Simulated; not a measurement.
Method: DFT PBE, scalar-relativistic, plane waves, PAW. Settings: cutoff 420 eV, Γ-centred meshes spaced at most about 0.3 Å⁻¹, and about 0.25 Å⁻¹ or finer for metals (2π included), Gaussian smearing. Cells run with spin keep no moment; the others have no spin polarisation.

These are static total energies at zero pressure.

**Question.** Order these relaxed structures of ScIn4 by energy, lowest first, with the energy over the lowest of them.
A.

```
CELL_PARAMETERS angstrom
-3.38768 3.38768 3.38768
3.38768 -3.38768 3.38768
3.38768 3.38768 -3.38768
ATOMIC_POSITIONS crystal
Sc 0.00000 0.00000 0.00000
In 0.00000 0.00000 0.50000
In 0.00000 0.50000 0.00000
In 0.50000 0.00000 0.00000
In 0.50000 0.50000 0.50000
```

B.

```
CELL_PARAMETERS angstrom
5.52009 0.00000 0.00000
0.00000 5.52009 0.00000
0.00000 0.00000 5.52009
ATOMIC_POSITIONS crystal
Sc 0.50000 0.50000 0.50000
In 0.50000 0.00000 0.00000
In 0.00000 0.50000 0.00000
In 0.00000 0.00000 0.50000
In 0.00000 0.00000 0.00000
```

C.

```
CELL_PARAMETERS angstrom
5.64729 0.00000 0.00000
0.00000 5.64729 0.00000
0.00000 0.00000 5.64729
ATOMIC_POSITIONS crystal
Sc 0.00000 0.00000 0.00000
In 0.50000 0.00000 0.00000
In 0.00000 0.50000 0.00000
In 0.00000 0.00000 0.50000
In 0.50000 0.50000 0.50000
```

D.

```
CELL_PARAMETERS angstrom
5.42578 0.00000 0.00000
0.00000 5.42578 0.00000
0.00000 0.00000 5.42578
ATOMIC_POSITIONS crystal
Sc 0.50000 0.50000 0.50000
In 0.80057 0.80057 0.80057
In 0.19943 0.19943 0.80057
In 0.19943 0.80057 0.19943
In 0.80057 0.19943 0.19943
```

E.

```
CELL_PARAMETERS angstrom
4.35501 0.00000 0.00000
2.15015 5.29398 0.00000
2.14174 0.33423 5.35010
ATOMIC_POSITIONS crystal
Sc 0.50000 0.00000 0.50000
In 0.70130 0.19450 0.90228
In 0.10881 0.59593 0.68850
In 0.89119 0.40407 0.31150
In 0.29870 0.80550 0.09772
```

**Answer.** E (0 meV/atom), A (209 meV/atom), D (387 meV/atom), C (555 meV/atom), B (720 meV/atom). Forms: E P-1; A Im-3m; D P-43m; C Pm-3m; B Pm-3m. Counting all near atoms (those within 1.25 times the shortest distance at each site; a plus sign parts nearer from farther groups; a slash parts the counts of unlike sites): E has Sc 12, In 12; A has Sc 8, In 2+6; D has Sc 4, In 4; C has Sc 6, In 2/12+8; B has Sc 12+8, In 2/6. Origin: A, B, C and D, invented; E, invented, then shaken at random and relaxed again. Shaken at random and relaxed again, D falls into E, 0.39 eV/atom lower, so it is a saddle point or a shallow minimum.

Cells without such a test can be saddle points. Some candidate types were left out of the draw beforehand, so a known form may be missing.
